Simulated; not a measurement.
**Two states of CrPbO₃**

```
Pb Cr O
1.0
     3.81917    0.00000    0.00000
    -0.27595   -4.63949    0.00000
     0.00000    0.00000   19.19285
Pb Cr O
1 1 3
Direct
  0.97930 0.05334 0.55713
  0.59136 0.57159 0.45563
  0.51899 0.24491 0.44287
  0.49472 0.70062 0.55341
  0.02227 0.72405 0.45432
```

Single point with r2SCAN, dipole correction along c with an applied field of -0.288 V/Å. Cutoff 500 eV, PAW datasets, 5×4×1 (shifted by 0, 0.5, 0 steps) k mesh, fermi-dirac filling (width 0.1 eV).

State A: no moments (no spin polarisation). State B: Cr2 up (collinear spin).

**Question.** Compare the two self-consistent states.

**Answer.** State B is lower by 108.5 meV an atom at zero smearing; in free energy at this smearing B lies -109.2 meV an atom from A.

| state | free energy (meV/atom) | largest moment in a small sphere (μB) | net moment (μB/cell) | gap on mesh (eV) | pressure (GPa) | largest force (eV/Å) |
| --- | --- | --- | --- | --- | --- | --- |
| A | 109.2 | 0.00 | 0.00 | 0.82 | -2.5 | 4.55 |
| B | 0.0 | 1.35 | 2.00 | 0.43 | -1.8 | 5.32 |

Origin: a slab in vacuum, so it need not be a known compound. Caveats: the exchange-correlation potential is rough where the density is thin; an odd or shifted mesh can miss the band edges, so this level's true gap may be smaller; no spin-orbit coupling, which can shift this gap by tenths of an eV; atoms or cell far from equilibrium; stress is the mean over slab and vacuum.

Cost: of two timed runs behind this (inputs of 5 atoms), the shorter needed 2 min of wall time and the longer 3.5 min, on one thread (processor not recorded). The program was a development build.
